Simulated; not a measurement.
The elements of this relaxed trial crystal are hidden behind letters.

```
lattice vectors (Å)
  -1.4549    1.4549   10.3198
   1.4549   -1.4549   10.3198
   1.4549    1.4549  -10.3198
fractional positions
X 0.8997 0.8997 0.0000
X 0.1003 0.1003 0.0000
Z 0.5000 0.5000 0.0000
Z 0.7052 0.7052 0.0000
Z 0.2948 0.2948 0.0000
Q 0.0000 0.0000 0.0000
Q 0.6003 0.6003 0.0000
Q 0.1971 0.1971 0.0000
Q 0.8029 0.8029 0.0000
Q 0.3997 0.3997 0.0000
```

Computed with an electronic-structure code, DFT PBE, scalar-relativistic, plane waves, PAW. Cutoff 420 eV, Γ-centred 18×18×18 mesh (10-atom cell), Gaussian smearing of 0.10 eV, collinear spin.

```
Space group                                  : I4/mmm (No. 139)
Conventional cell                            : a = 2.910 Å, c = 20.640 Å
Volume per atom                              : 8.74 Å³
Density                                      : 5.32 g/cm³
Formation energy                             : −0.70 eV/atom
Gap on the 18×18×18 mesh of the 10-atom cell : 0 eV (a metal)
Net moment per atom                          : 0.28 μB
```

Energies are uncorrected and count from the elements' standard states at the same level.

Q: X is a p-block element of period 3, Z is a d-block element of period 4 and Q is a p-block element of period 2. Which elements are they?

A: X = Al, Z = Cr, Q = N, so the formula is Al2Cr3N5. Density times volume gives a mean mass of 5.32 × 8.74/1.6605 = 28.0 u per atom, and this set has 28.0 u. Around Al lie 6 N at 2.00–2.07 Å; Cr on a site of symmetry 4/mmm has 6 N at 2.06–2.07 Å; around N on a site of symmetry 4/mmm lie 4 Cr at 2.06 Å and 2 Al at 2.07 Å; 3 more sites not described. Other sets within the hints have nearly the same mass, so mass alone doesn't settle it; this one was computed.

The end has I4mm (No. 107) at a tolerance of 0.01 Å; the cell shown is made exact in the group found at 0.05 Å. Another magnetic order may lie lower. Symmetry constrained the relaxation, so the result can be a saddle point.

Wall-clock times with 10 atoms in the input, where recorded: PBE single point, 75 s; PBE cell relaxation (2 runs), 6.3 to 38 min each. They ran on 4 threads of Intel Xeon at 2.5 GHz (Skylake/Cascade Lake). Launch command: `dft run input.yaml --threads 4 --pin off --max-ram 8192MiB --backend cpu --events-out ev --progress --plain --runs-dir out`. This isn't a like-for-like benchmark. The hosts were shared with other jobs. The program was a development build.
